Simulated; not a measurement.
## (10−10) slab of wurtzite InP, 26.4 Å thick as cut, bare faces

PAW, plane waves, no spin–orbit coupling unless named; atoms relaxed with PBEsol, the curve by HSE06. The curve holds the local part of the PAW potentials, so its shape inside matter depends on the files.

```
CELL_PARAMETERS angstrom
0.00000 0.00000 6.80809
4.14912 0.00000 0.00000
0.00000 39.35046 0.00000
ATOMIC_POSITIONS crystal
In 0.98614 0.00091 0.19287
In 0.99267 0.50080 0.28636
In 0.99506 0.00064 0.37810
In 0.99528 0.50045 0.46948
In 0.99539 0.00013 0.56076
In 0.99603 0.50005 0.65185
In 0.99736 0.99994 0.74235
In 0.05487 0.49993 0.82112
In 0.55521 0.50094 0.17892
In 0.49761 0.00088 0.25770
In 0.49620 0.50080 0.34820
In 0.49547 0.00054 0.43928
In 0.49524 0.50023 0.53056
In 0.49491 0.00014 0.62195
In 0.49245 0.49982 0.71369
In 0.48580 0.00002 0.80718
P 0.36845 0.00095 0.19592
P 0.36849 0.50086 0.28743
P 0.36979 0.00078 0.37844
P 0.36990 0.50051 0.46968
P 0.36995 0.00022 0.56101
P 0.37040 0.50010 0.65247
P 0.37240 0.99985 0.74460
P 0.39437 0.50002 0.84136
P 0.89470 0.50091 0.15869
P 0.87265 0.00082 0.25544
P 0.87055 0.50064 0.34757
P 0.87005 0.00046 0.43903
P 0.86986 0.50015 0.53036
P 0.86965 0.00005 0.62161
P 0.86827 0.49992 0.71262
P 0.86810 0.99995 0.80412
```

Planar mean of the electrostatic potential energy along the normal, from the vacuum level:

(z (Å), v (eV)): (0.00, 0.00), (0.29, 0.00), (0.73, 0.00), (1.02, 0.00), (1.31, 0.00), (1.60, 0.00), (2.04, 0.00), (2.33, 0.00), (2.62, 0.00), (3.06, 0.00), (3.35, -0.01), (3.64, -0.01), (4.08, -0.05), (4.37, -0.10), (4.66, -0.24), (4.96, -0.53), (5.39, -1.73), (5.68, -3.74), (5.98, -6.33), (6.41, -9.59), (6.70, -10.85), (7.00, -12.27), (7.43, -14.79), (7.72, -13.90), (8.02, -10.84), (8.31, -6.79), (8.74, -3.09), (9.04, -3.06), (9.33, -4.94), (9.76, -10.06), (10.06, -11.90), (10.35, -12.18), (10.78, -12.09), (11.08, -12.31), (11.37, -11.81), (11.66, -9.67), (12.10, -4.59), (12.39, -2.99), (12.68, -3.25), (13.12, -7.24), (13.41, -10.47), (13.70, -12.04), (14.14, -12.07), (14.43, -12.09), (14.72, -12.24), (15.01, -11.54), (15.45, -7.35), (15.74, -4.19), (16.03, -2.95), (16.47, -4.56), (16.76, -7.88), (17.05, -10.88), (17.49, -12.22), (17.78, -12.04), (18.07, -12.10), (18.36, -12.20), (18.80, -10.08), (19.09, -6.73), (19.38, -3.83), (19.82, -3.14), (20.11, -5.05), (20.40, -8.49), (20.84, -11.92), (21.13, -12.21), (21.42, -12.02), (21.72, -12.14), (22.15, -11.73), (22.44, -9.58), (22.74, -6.12), (23.17, -3.01), (23.46, -3.31), (23.76, -5.59), (24.19, -10.53), (24.48, -12.07), (24.78, -12.20), (25.07, -12.03), (25.50, -12.22), (25.80, -11.49), (26.09, -9.02), (26.53, -4.11), (26.82, -2.91), (27.11, -3.51), (27.55, -7.96), (27.84, -10.96), (28.13, -12.20), (28.42, -12.23), (28.86, -12.08), (29.15, -12.17), (29.44, -11.23), (29.88, -6.66), (30.17, -3.72), (30.46, -2.87), (30.90, -4.96), (31.19, -8.82), (31.48, -12.56), (31.77, -14.66), (32.21, -13.34), (32.50, -11.46), (32.79, -10.30), (33.23, -7.54), (33.52, -5.07), (33.81, -2.59), (34.25, -0.79), (34.54, -0.35), (34.83, -0.16), (35.12, -0.07), (35.56, -0.02), (35.85, -0.01), (36.14, 0.00), (36.58, 0.00), (36.87, 0.00), (37.16, 0.00), (37.60, 0.00), (37.89, 0.00), (38.18, 0.00), (38.48, 0.00), (38.91, 0.00), (39.20, 0.00)

Task: How far below the vacuum level do the top filled and the lowest empty level lie, by each functional?

Result: PBEsol: 5.14 and 4.37 eV (gap 0.77 eV, a 4×6×1 mesh); HSE06: 5.56 and 3.96 eV (gap 1.60 eV, a 3×4×1 mesh). Either level can be a surface state and not a band edge of the crystal.

Wall times: PBEsol single point (4 atoms), 2.1 s on 7 threads; PBEsol relaxation (32 atoms), 36 s on one NVIDIA GB300 GPU, with 8 threads; HSE06 single point (2 runs, 4 to 32 atoms), 67 s to 12 min each on 7 to 8 threads, plus one NVIDIA GB300 GPU for one of the runs. They ran on 7 to 8 threads of Arm Neoverse V2, plus one NVIDIA GB300 GPU for 2 of the runs. Launch command of the longest: `dft run in.yaml --threads 7 --pin off --max-ram 13300MiB --runs-dir r --events-out ev --progress --plain`. The times give a sense of scale, and aren't a controlled comparison. The hosts were shared with other jobs. The program was a development build.
